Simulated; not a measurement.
**Yb2InGe2: reading a single point**

```
CELL_PARAMETERS angstrom
7.18408 0.00000 0.00000
0.00000 7.18408 0.00000
0.00000 0.00000 4.14493
ATOMIC_POSITIONS crystal
Ge 0.38086 0.88086 0.00000
Ge 0.11914 0.38086 0.00000
Ge 0.61914 0.11914 0.00000
Ge 0.88086 0.61914 0.00000
Yb 0.17894 0.67894 0.50000
Yb 0.32106 0.17894 0.50000
Yb 0.82106 0.32106 0.50000
Yb 0.67894 0.82106 0.50000
In 0.00000 0.00000 0.00000
In 0.50000 0.50000 0.00000
```

The numbers come from plane-wave PAW DFT: PBE, collinear spin, 420 eV, 4×4×6 Γ-centred k points, fermi-dirac occupations (width 0.1027 eV). Nothing was relaxed.

The state carries no moments; the state need not be the lowest.

**At the Fermi level.** It is a metal, with about 7.1 states/eV a cell as the mean within 0.25 eV of the Fermi level, mostly Yb f (45 %), Yb d (26 %) and Ge p (19 %).
**Contacts.** Ge–Ge at 2.42 Å: least valence density 0.46 e/Å³ and ELF 0.57 there. In–Ge at 2.87 Å: least valence density 0.26 e/Å³ and ELF 0.40 there. Yb–Ge at 2.92 Å: least valence density 0.21 e/Å³ and ELF 0.17 there. Both are smooth PAW fields, read partly inside the augmentation spheres.
**Charges.** Bader charges in e: Yb +1.25, In -0.28, Ge -1.11. In the mean Yb gives up most and Ge takes most.
**Forces.** The largest is on Ge3 (and as large on other atoms): 0.42 eV/Å, components (0.30, 0.30, 0.00). It makes 180° with the line to a nearest neighbour, Ge1 at 2.42 Å, pointing away from it.

Origin: a known structure type with other elements, at an estimated volume, so it need not be a known compound. Caveats: the input typed no starting moments; f levels without a U or exact exchange are poorly placed.

The run behind this (10 atoms in its input) took 79 s of wall time on 2 threads of Arm Neoverse V2. The command was `dft run input.yaml --threads 2 --pin off --max-ram 5120MiB --backend cpu --events-out ev --progress --plain --runs-dir out`. The host was shared, and the program was a development build.
